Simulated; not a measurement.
## Charge transition levels of a Ga vacancy in wurtzite GaN

Supercell of 95 atoms (a = 9.548 Å, b = 11.025 Å, c = 10.371 Å, α = 90.00°, β = 90.00°, γ = 90.00°), the single k point (¼, ¼, ¼) without its symmetry partners, the program with PAW and plane waves, without spin–orbit coupling. Each charge state was relaxed with PBEsol; other functionals are single points on PBEsol atoms; where several starts ran, each row takes the lowest. The valence top and gap of the host come from its small cell on a dense mesh, with the band extrema sought between the mesh points, lined up by the mean potential. Energies hold the monopole and alignment terms (assumed dielectric constant 9.5) and put the Fermi level at the host's valence top.

PBEsol (host gap 1.87 eV):

| charge | energy less that of q = 0 (eV) | moment (μB) | nearest atoms to the placed atom or the middle of the vacant sites (Å) |
| --- | --- | --- | --- |
| 0 | 0.000 | 3.0 | N 2.12, N 2.13, N 2.13, N 2.15 |
| −2 | 1.715 | 1.0 | N 2.10, N 2.10, N 2.14, N 2.14 |
| −3 | 3.506 | 0 (no spin) | N 2.10, N 2.10, N 2.13, N 2.13 |

(1) Where do the PBEsol transition levels lie? A level (q/q′) is [E(q′) − E(q)]/(q − q′).

HSE06 (host gap 3.19 eV):

| charge | energy less that of q = 0 (eV) | moment (μB) | nearest atoms to the placed atom or the middle of the vacant sites (Å) |
| --- | --- | --- | --- |
| 0 | 0.000 | 3.0 | N 2.12, N 2.13, N 2.13, N 2.15 |
| −3 | 5.637 | 0 (no spin) | N 2.10, N 2.10, N 2.13, N 2.13 |

(2) Where do the HSE06 transition levels lie? A level (q/q′) is [E(q′) − E(q)]/(q − q′).

A level within a few tenths of an eV of an edge may be shallow, or near the edge only because that functional's gap is too small. A cell of this size at one k point can't place a shallow carrier.

Semilocal functionals tend to spread a hole or an electron that a hybrid traps, and a hybrid on PBEsol atoms lacks the distortion that traps it.

The alignment term reaches 0.60 eV here, and the levels are uncertain by a good part of that.

Answers

(1) Among the charges computed, from the valence top: (0/−2) at 0.86 eV, across charges that are missing here (it is a level only if those are never the lowest); (−2/−3) at 1.79 eV.

(2) Among the charges computed, from the valence top: (0/−3) at 1.88 eV, across charges that are missing here (it is a level only if those are never the lowest).

Wall-clock times, where recorded: PBEsol single point (3 runs, 4 to 96 atoms), 2 to 21 s each on 2 to 8 threads, plus one NVIDIA GB300 GPU for one of the runs; PBEsol relaxation (3 runs, 95 atoms), 8.8 to 15 s each on one NVIDIA GB300 GPU, with 8 threads; HSE06 single point (5 runs, 4 to 96 atoms), 57 s to 13 min each on 2 to 8 threads, plus one NVIDIA GB300 GPU for 3 of the runs. They ran on 2 to 8 threads of Arm Neoverse V2 (where recorded), plus one NVIDIA GB300 GPU for 7 of the runs. Each time covers all that its run computed. Some machines were shared, and the program was a development build.
